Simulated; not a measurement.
# Polymorphs of Na2N

Computed with DFT PBE, scalar-relativistic, plane waves, PAW. Settings: cutoff 420 eV, Γ-centred meshes spaced at most about 0.3 Å⁻¹, and about 0.25 Å⁻¹ or finer for metals (2π included), Gaussian smearing. Spin is collinear.

The zero of energy is the elements' standard structures at the same level (N₂ as a molecule); no fitted shifts are applied.

These are static total energies at zero pressure. Larger cells and other orderings weren't all tried, so the list isn't exhaustive. The magnetic state reached may not be the lowest.

Invented guesses were relaxed alike, and ends that match in structure, energy and magnetic state were merged. ΔE counts from the first row. Coordination counts N atoms around Na (those within 1.25 times the shortest such distance or 1.15 times the sum of covalent radii; the shortest distance is added where it is long for a bond). The ends were matched against large subsets of the Crystallography Open Database and the Materials Project, so a missing match doesn't prove that a structure is unreported.

```tsv
#	reached from	type and space group	atoms	Å³/atom	coordination	ΔE (meV/atom)	gap on mesh (eV)	moments	in databases
1	Al2Au type (Fm-3m)	anti-fluorite, Fm-3m (No. 225)	3	16.8	Na 4	0	0.00	parallel, 0.9 μB	no match
2	random cell	P6/mmm (No. 191)	3	35.0	Na 1	794	0.00	parallel, 1.5 μB	no match
3	YbCo2 type (Fd-3m)	cubic Laves (C15), Fd-3m (No. 227)	6	17.4	Na 6 from 3.1 Å	964	0.00	parallel, 1.2 μB	no match
```

The lowest: Space group Fm-3m (No. 225), cubic, a = 5.866 Å. Na has 4 N at 2.54 Å and 6 Na at 2.93 Å; around N lie 8 Na at 2.54 Å. Its energy over the elements is +0.49 eV/atom. It can't be a ground state, since the elements alone are lower. An observed structure of this formula, if there is one, may be missing.

```xyz
3
Lattice="0.0000 2.9329 2.9329 2.9329 0.0000 2.9329 2.9329 2.9329 0.0000" Properties=species:S:1:pos:R:3 pbc="T T T"
Na    1.4665    1.4665    1.4665
Na    4.3994    4.3994    4.3994
N     0.0000    0.0000    0.0000
```

The second: Space group P6/mmm (No. 191), hexagonal, a = 3.895 Å, c = 7.990 Å. Na has 1 N at 2.26 Å and 1 Na at 3.46 Å; around N lie 2 Na at 2.26 Å. Counting N atoms around Na, the first has Na 4 and the second has Na 1. Cells relaxed within their symmetry can be saddle points. Some types were kept out of the candidates beforehand, so the set may lack a known form.
